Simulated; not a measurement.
# Ag-Os-Os-Ag stack of (111) layers: electron–phonon coupling and resistivity

Aim: how strongly do electrons couple to phonons in Ag-Os-Os-Ag stack of (111) layers, and what resistivity does that give?

Calculated with an electronic-structure code; DFT PBE, scalar-relativistic, plane waves, PAW; PAW set soft_1.

This is a report of a sequence of runs, with most program output left out.

**1. The starting structure**

The cell holds 4 atoms: 2 Ag and 2 Os. Its edges and angles: a = 2.709 Å, b = 2.709 Å, c = 17.637 Å, α = 90.0°, β = 90.0°, γ = 120.0°. Vacuum lies along c.

As a file:

```cif
data_structure
_symmetry_space_group_name_H-M 'P 1'
_symmetry_Int_Tables_number 1
_cell_length_a 2.7095
_cell_length_b 2.7095
_cell_length_c 17.6368
_cell_angle_alpha 90.000
_cell_angle_beta 90.000
_cell_angle_gamma 120.000
_cell_volume 112.13
loop_
_atom_site_label
_atom_site_type_symbol
_atom_site_fract_x
_atom_site_fract_y
_atom_site_fract_z
_atom_site_occupancy
Ag1 Ag 0.00000 0.00000 0.31185 1
Os2 Os 0.33333 0.66667 0.43728 1
Os3 Os 0.66667 0.33333 0.56272 1
Ag4 Ag 0.00000 0.00000 0.68815 1
```

**2. Rough relaxation**

The start is far from rest, so a relaxation with loose thresholds does the first part.

input.yaml reads:

```yaml
crystal:
  lattice:
    - [2.70946, 0.0, 0.0]
    - [-1.35473, 2.34646, 0.0]
    - [0.0, 0.0, 17.6368]
  atoms:
    - { symbol: Ag, position: [0.0, 0.0, 0.31184794] }
    - { symbol: Os, position: [0.33333333, 0.66666667, 0.43728265] }
    - { symbol: Os, position: [0.66666667, 0.33333333, 0.56271735] }
    - { symbol: Ag, position: [0.0, 0.0, 0.68815206] }
  periodic: [true, true, false]
kpoints:
  mp_grid: { grid: [9, 9, 1] }
hamiltonian:
  xc: pbe
  pseudopotentials: { kind: paw, paw: { folder: soft_1 } }
scf:
  occupations: { method: gaussian, width: 0.1 }
output:
  forces: true
  stress: true
  eigenvalues: true
relax:
  adjacent_minimum: "off"
  f_tol: 0.05
  max_steps: 80
  cell: { stress_2d_tol: 0.02 }
```

On the command line:

```sh
dft run input.yaml --threads 4 --pin off --max-ram 12288MiB --backend cpu --events-out ev --progress --plain --runs-dir out
```

Elapsed: 30 s, on 4 threads of Arm Neoverse V1, shared host; peak memory 0.65 GiB.

Relaxation path:

```
step  energy less that of the first step (eV)  largest force component (eV/Å)  volume (Å³)
   1                                   0.0000                          3.1438       235.70
   2                                  -0.5050                          2.8663       252.94
   3                                  -0.6585                          0.7759       247.72
   4                                  -0.6918                          0.2403       246.10
   5                                  -0.6977                          0.0087       247.46
   6                                  -0.6978                          0.0004       247.51
  7*                                  -0.6999                          0.0012       247.51
   8                                  -0.6999                          0.0001       247.48
  9*                                  -0.6999                          0.0001       247.48
```

Relaxation steps marked * repeat the geometry before them on a plane-wave basis chosen anew for their cell, so energy and pressure can jump there.

The run keeps the 12 symmetry operations that it works with, so distortions that break them were not tested.

```
cell as run  before  after  change
      a (Å)   2.709  2.776  +2.5 %
      b (Å)   2.709  2.776  +2.5 %
```

The atoms that moved most (Å, along periodic axes as changes of fractional coordinates times the final cell, across vacuum about the mean position):

```
atom     dx     dy      dz  length
 Ag4  0.000  0.000   0.169   0.169
 Ag1  0.000  0.000  -0.169   0.169
 Os3  0.000  0.000  -0.099   0.099
 Os2  0.000  0.000   0.099   0.099
```

The relaxed structure:

```cif
data_structure
_symmetry_space_group_name_H-M 'P 1'
_symmetry_Int_Tables_number 1
_cell_length_a 2.7763
_cell_length_b 2.7763
_cell_length_c 37.0736
_cell_angle_alpha 90.000
_cell_angle_beta 90.000
_cell_angle_gamma 120.000
_cell_volume 247.48
loop_
_atom_site_label
_atom_site_type_symbol
_atom_site_fract_x
_atom_site_fract_y
_atom_site_fract_z
_atom_site_occupancy
Ag1 Ag 0.00000 0.00000 0.14380 1
Os2 Os 0.33333 0.66667 0.21070 1
Os3 Os 0.66667 0.33333 0.26503 1
Ag4 Ag 0.00000 0.00000 0.33192 1
```

Numbers from this step:

* metallic on mesh: yes
* gap on the k-mesh: 0 eV

The relaxation ends with a largest force component of 1.2e-4 eV/Å.

**3. Relaxing cell and atoms**

Lattice constant and positions set the bands and the force constants, so the cell is relaxed first.

input.yaml, the sections that differ from step 2:

```yaml
crystal:
  lattice:
    - [2.7763268867, 0.0, 0.0]
    - [-1.3881634434, 2.4043696131, 0.0]
    - [0.0, 0.0, 37.0736010072]
  atoms:
    - { symbol: Ag, position: [0.0, 0.0, 0.1438046996] }
    - { symbol: Os, position: [0.3333333333, 0.6666666667, 0.2106978009] }
    - { symbol: Os, position: [0.6666666667, 0.3333333333, 0.2650261515] }
    - { symbol: Ag, position: [0.0, 0.0, 0.3319192528] }
  periodic: [true, true, false]
kpoints:
  mp_grid: { grid: [12, 12, 1] }
relax:
  adjacent_minimum: "off"
  f_tol: 0.005
  max_steps: 80
  cell: { stress_2d_tol: 0.02 }
# hamiltonian, scf, output: as in step 2
```

Wall time 25 s (4 threads); peak memory 0.7 GiB; 94 s of CPU time.

Relaxation path:

```
step  energy less that of the first step (eV)  largest force component (eV/Å)  volume (Å³)
   1                                   0.0000                          0.0435       247.48
   2                                   0.0005                          0.0745       246.18
   3                                  -0.0012                          0.0057       246.55
   4                                  -0.0012                          0.0008       246.65
   5                                  -0.0011                          0.0008       246.65
```

The log counts 1 steps on a newly chosen plane-wave basis, not all of them marked here; energy and pressure can jump at such steps. Relaxation step 2 was tried and not accepted.

```
cell as run  before  after  change
      a (Å)   2.776  2.772  -0.2 %
      b (Å)   2.776  2.772  -0.2 %
```

The atoms that moved most (Å, along periodic axes as changes of fractional coordinates times the final cell, across vacuum about the mean position):

```
atom     dx     dy      dz  length
 Ag1  0.000  0.000  -0.016   0.016
 Ag4  0.000  0.000   0.016   0.016
```

The relaxed structure:

```xyz
4
Lattice="2.7717 0.0000 0.0000 -1.3858 2.4004 0.0000 0.0000 0.0000 37.0736" Properties=species:S:1:pos:R:3
Ag    0.0000    0.0000    5.3153
Os    0.0000    1.6002    7.8099
Os    1.3858    0.8001    9.8269
Ag    0.0000    0.0000   12.3215
```

The relaxation ends with a largest force component of 7.5e-4 eV/Å.

**4. Tight relaxation**

Phonons are second derivatives about the minimum, so the remaining forces must be small: the thresholds are tightened.

input.yaml, the sections that differ from step 3:

```yaml
crystal:
  lattice:
    - [2.771696802, 0.0, 0.0]
    - [-1.385848401, 2.4003598421, 0.0]
    - [0.0, 0.0, 37.0736010072]
  atoms:
    - { symbol: Ag, position: [0.0, 0.0, 0.1433715533] }
    - { symbol: Os, position: [0.3333333333, 0.6666666667, 0.2106589927] }
    - { symbol: Os, position: [0.6666666667, 0.3333333333, 0.2650649597] }
    - { symbol: Ag, position: [0.0, 0.0, 0.3323523991] }
  periodic: [true, true, false]
scf:
  occupations: { method: methfessel_paxton, width: 0.2 }
relax:
  adjacent_minimum: "off"
  f_tol: 0.001
  max_steps: 60
  cell: { stress_2d_tol: 0.002 }
# kpoints, hamiltonian, output: as in step 3
```

Run time: 23 s. Hardware: 4 threads; peak memory 0.69 GiB; 83 s of CPU time.

Little changed from the start: no atom moved by 0.005 Å and no cell edge by 0.1 %.

**5. Lattice stability: q 2×2×1, k 6×6×1**

Before any scattering is computed, the phonons show whether the structure is a minimum.

input.yaml reads:

```yaml
crystal:
  lattice:
    - [2.7716215145, 0.0, 0.0]
    - [-1.3858107572, 2.4002946412, 0.0]
    - [0.0, 0.0, 37.0736010072]
  atoms:
    - { symbol: Ag, position: [0.0, 0.0, 0.1433783568] }
    - { symbol: Os, position: [0.3333333333, 0.6666666667, 0.2106618136] }
    - { symbol: Os, position: [0.6666666667, 0.3333333333, 0.2650621388] }
    - { symbol: Ag, position: [0.0, 0.0, 0.3323455956] }
  periodic: [true, true, false]
kpoints:
  mp_grid: { grid: [6, 6, 1] }
hamiltonian:
  xc: pbe
  pseudopotentials: { kind: paw, paw: { folder: soft_1 } }
scf:
  occupations: { method: methfessel_paxton, width: 0.2 }
output:
  eigenvalues: true
phonons:
  method: dfpt
  qmesh: [2, 2, 1]
  temperatures: { t_max: 1000, t_step: 50 }
  qpath:
    path:
      - [0.0, 0.0, 0.0]
      - [0.5, 0.0, 0.0]
      - [0.33333333, 0.33333333, 0.0]
      - [0.0, 0.0, 0.0]
    npoints: 10
```

Wall time 2.4 min (4 threads); peak memory 1.1 GiB.

Numbers from this step:

- share of imaginary modes in the plain interpolation between solved wavevectors: 0.1542
- highest frequency, solved or plainly interpolated: 204 cm⁻¹

Solved on the 2×2×1 mesh alone; all other wavevectors are interpolated. Phonon branches along the path, in cm⁻¹:

```
  point  branch 1  branch 2  branch 3  branch 4  branch 9  branch 10  branch 11  branch 12
      Γ         0         0         0        36       113        114        114        204
halfway       -54        21        50        78       125        145        147        190
      M       -79       -52        37        64       157        160        203        204
halfway       -71       -50        18        53       156        162        196        196
      K       -53       -53       -31        22       174        174        177        177
halfway       -53       -27        48        76       129        155        158        186
      Γ         0         0         0        36       113        114        114        204
```

Lowest modes at the softest wavevector of the mesh. Modes at q = (0.500, 0.000, 0.000), with each element's share of the kinetic energy (negative means imaginary):

```
mode  frequency (cm⁻¹)  Ag %  Os %
   1             -79.0     4    96
   2             -51.5     1    99
   3              36.7     4    96
   4              64.3     5    95
   5              73.8    99     1
   6              77.1    93     7
```

Displacements in mode 1 (-79.0 cm⁻¹), the largest set to 1, in the home cell:
```
Ag1 -0.01 -0.01 -0.35
Os2 -1.00 -0.58 -0.46
Os3 -1.00 -0.58 -0.46
Ag4  0.01  0.01  0.35
```

Displacements in mode 6 (77.1 cm⁻¹), the largest set to 1, in the home cell:
```
Ag1  0.00  0.00 -1.00
Os2  0.17  0.10 -0.05
Os3  0.17  0.10 -0.05
Ag4  0.00  0.00  1.00
```

Among the solved wavevectors the lowest mode, translations apart, is -79 cm⁻¹, imaginary.

**6. Phonons: q 3×3×1, k 9×9×1**

An imaginary mode on so few k-points may come from the sampling, so the phonons are repeated with another q and k mesh.

input.yaml: that of step 5 with these lines changed.

```diff
@@ -12,3 +12,3 @@
 kpoints:
-  mp_grid: { grid: [6, 6, 1] }
+  mp_grid: { grid: [9, 9, 1] }
 hamiltonian:
@@ -22,3 +22,3 @@
   method: dfpt
-  qmesh: [2, 2, 1]
+  qmesh: [3, 3, 1]
   temperatures: { t_max: 1000, t_step: 50 }
```

Run time: 7.3 min. Hardware: 4 threads; peak memory 1.5 GiB; 26 min of CPU time.

Numbers from this step:

| Quantity | Value |
| --- | --- |
| zero-point energy | 0.09381 eV/cell |
| share of imaginary modes in the plain interpolation between solved wavevectors | 0 |
| highest frequency, solved or plainly interpolated | 222.7 cm⁻¹ |

Solved on the 3×3×1 mesh alone; all other wavevectors are interpolated. Phonon branches along the path, in cm⁻¹:

```
  point  branch 1  branch 2  branch 3  branch 4  branch 9  branch 10  branch 11  branch 12
      Γ         0         0         0        35       121        126        126        222
halfway        57        64        82        84       146        148        166        220
      M        73        80        98       107       192        194        207        207
halfway        76        80       104       117       182        186        197        198
      K        74        81        89       126       172        172        176        176
halfway        67        80        80        97       154        158        170        216
      Γ         0         0         0        35       121        126        126        222
```

Among the solved wavevectors the lowest mode, translations apart, is 35.4 cm⁻¹, so these are real on this k mesh. This mesh lacks the wavevector at which the coarser one was unstable.

**7. Electron–phonon run: q 3×3×1, k 9×9×1, scattering 18×18×1**

Phonons, couplings and the Boltzmann equation in one run.

input.yaml: that of step 6 with these lines changed.

```diff
@@ -31 +31,5 @@
     npoints: 10
+  electrical_resistivity:
+    mesh: [18, 18, 1]
+    temperatures: [20.0, 50.0, 77.0, 100.0, 150.0, 200.0, 300.0, 400.0, 600.0, 800.0]
+  superconductivity: { mesh: [18, 18, 1] }
```

Wall time 9.5 min (4 threads); peak memory 3.4 GiB; 36 min of CPU time.

This step gave:

- cell height: 37.07 Å
- sheet resistance 300K: 117.8 Ω/square, mean in the plane
- resistivity at 300 K: 43.68 μΩ cm, mean of the axes, of the whole cell with its vacuum
- coupling constant λ: 0.4954
- density of states at the Fermi level: 1.478 states/eV a spin and cell
- log mean phonon energy ħω_log: 14.26 meV
- transport coupling constant λ_tr: 0.613, 0.613, 0 (xx, yy, zz)
- Drude plasma energy: 3.855, 3.855, 0 eV (xx, yy, zz), of the whole cell with its vacuum
- second-moment phonon energy ħω₂: 15.92 meV

The Eliashberg function α²F has structure finer than the step of the table below, so its rows give means over 1 meV, whole bins alone (the curve runs from 0.11 to 28.1 meV). Peaks (meV: height): α²F 9.1: 0.272, 10.0: 0.326, 13.3: 0.560, 16.9: 0.664, 21.5: 0.710, 23.0: 0.191, 27.7: 0.175; α²F tr 9.1: 0.354, 10.0: 0.287, 13.3: 0.931, 14.9: 0.548, 16.9: 0.881, 21.5: 0.933, 23.0: 0.238.

The Eliashberg function α²F by phonon energy; means over each step:

```
phonon energy (meV)      α²F   α²F tr
                  1   1.3e-4   6.7e-6
                  2   8.0e-4   2.1e-4
                  3  0.00232   6.2e-4
                  4  0.00470  0.00153
                  5  0.00921  0.00388
                  6   0.0127  0.00807
                  7   0.0224   0.0159
                  8   0.0362   0.0261
                  9    0.165    0.197
                 10    0.199    0.184
                 11   0.0847    0.102
                 12    0.128    0.169
                 13    0.352    0.565
                 14    0.260    0.435
                 15    0.294    0.469
                 16    0.303    0.407
                 17    0.507    0.616
                 18    0.257    0.261
                 19   0.0974   0.0769
                 20   0.0454   0.0292
                 21    0.211    0.254
                 22    0.193    0.230
                 23    0.169    0.210
                 24    0.118    0.148
                 25   0.0832   0.0924
                 26   0.0652   0.0730
                 27   0.0773   0.0602
```

Of the whole cell with its vacuum, so only the sheet resistance is a property of the layer; the means are those of the plane. Resistivity, by row:

```
T (K)  ρ_xx (μΩ cm)     ρ_yy  ρ_zz  ρ by Ziman's lowest order, mean  ρ by relaxation times, mean  within 2 % of the coarser mesh
   20       0.06553  0.06553     -                           0.1278                      0.08182                              no
   50         2.336    2.336     -                            3.439                        2.319                              no
   77         6.618    6.618     -                            8.447                        6.245                              no
  100         10.63    10.63     -                            12.94                        9.898                              no
  150          19.2     19.2     -                            22.59                        17.76                              no
  200         27.53    27.53     -                            32.06                        25.44                              no
  300         43.68    43.68     -                            50.68                        40.36                              no
  400         59.13    59.13     -                            68.89                        54.65                              no
  600         88.13    88.13     -                              104                        81.49                              no
  800         115.8    115.8     -                            137.9                        107.1                              no
```

The run reports squared frequencies that differ by up to 38 % between the solve mesh and the fine mesh. By its own test the run is not converged in the mesh. λ = 0.495 and 118 Ω per square at 300 K. The run's own test puts 22 % between its two finest meshes on the component of the resistivity at 300 K that moves most, so it is not converged. A coarser mesh gave an imaginary mode at a wavevector that this mesh lacks.

**8. Resistivity: scattering mesh 24×24×1**

The next rung changes the scattering mesh, which samples the Fermi surface.

input.yaml: that of step 7 with these lines changed.

```diff
@@ -32,4 +32,4 @@
   electrical_resistivity:
-    mesh: [18, 18, 1]
+    mesh: [24, 24, 1]
     temperatures: [20.0, 50.0, 77.0, 100.0, 150.0, 200.0, 300.0, 400.0, 600.0, 800.0]
-  superconductivity: { mesh: [18, 18, 1] }
+  superconductivity: { mesh: [24, 24, 1] }
```

It took 10 min on 4 threads; peak memory 3.4 GiB; 38 min of CPU time.

Numbers from this step:

| Item | Value |
| --- | --- |
| sheet resistance 300K | 113.1 Ω/square, mean in the plane |
| resistivity at 300 K | 41.92 μΩ cm, mean of the axes, of the whole cell with its vacuum |
| coupling constant λ | 0.4701 |
| density of states at the Fermi level | 1.437 states/eV a spin and cell |
| log mean phonon energy ħω_log | 14.21 meV |
| transport coupling constant λ_tr | 0.5762, 0.5762, 0 (xx, yy, zz) |
| Drude plasma energy | 3.827, 3.827, 0 eV (xx, yy, zz), of the whole cell with its vacuum |
| second-moment phonon energy ħω₂ | 15.88 meV |

The Eliashberg function α²F has structure finer than the step of the table below, so its rows give means over 1 meV, whole bins alone (the curve runs from 0.11 to 28.1 meV). Peaks (meV: height): α²F 9.1: 0.253, 10.0: 0.385, 13.3: 0.487, 14.7: 0.358, 16.9: 0.538, 21.5: 0.613, 27.7: 0.189; α²F tr 9.1: 0.331, 10.0: 0.296, 13.3: 0.813, 14.7: 0.602, 16.9: 0.686, 21.5: 0.789, 23.3: 0.213.

The Eliashberg function α²F by phonon energy; means over each step:

```
phonon energy (meV)      α²F   α²F tr
                  1   1.7e-4   3.5e-5
                  2   9.9e-4   2.3e-4
                  3  0.00227   5.1e-4
                  4  0.00428  0.00142
                  5  0.00712  0.00378
                  6   0.0129  0.00842
                  7   0.0193   0.0147
                  8   0.0306   0.0232
                  9    0.155    0.185
                 10    0.217    0.187
                 11   0.0796   0.0968
                 12    0.120    0.153
                 13    0.332    0.532
                 14    0.257    0.425
                 15    0.266    0.409
                 16    0.298    0.411
                 17    0.458    0.557
                 18    0.243    0.249
                 19   0.0939   0.0766
                 20   0.0375   0.0260
                 21    0.191    0.231
                 22    0.176    0.208
                 23    0.159    0.195
                 24    0.117    0.138
                 25   0.0792   0.0871
                 26   0.0622   0.0671
                 27   0.0732   0.0567
```

The run reports squared frequencies that differ by up to 38 % between the solve mesh and the fine mesh. By its own test the run is not converged in the mesh. λ = 0.470 and 113 Ω per square at 300 K, against 0.495 and 118 in the run with q 3×3×1, k 9×9×1, scattering 18×18×1 (-5.1 % and -4.0 %). The run's own test puts 12 % between its two finest meshes on the component of the resistivity at 300 K that moves most, more than that change. By the run's own test λ moves by 9 % between its two finest scattering meshes. A coarser mesh gave an imaginary mode at a wavevector that this mesh lacks.

[end of part 1 of 2]

[Logs are printed without paths, hosts, clocks, repeated set-up lines and the standing remarks that a program may print on its own settings, such as how far it seeks lower states.]

[Hosts, paths, dates, database ids (printed as entryN), source tags and the programs' standing remarks are cut or masked in the printed files.]
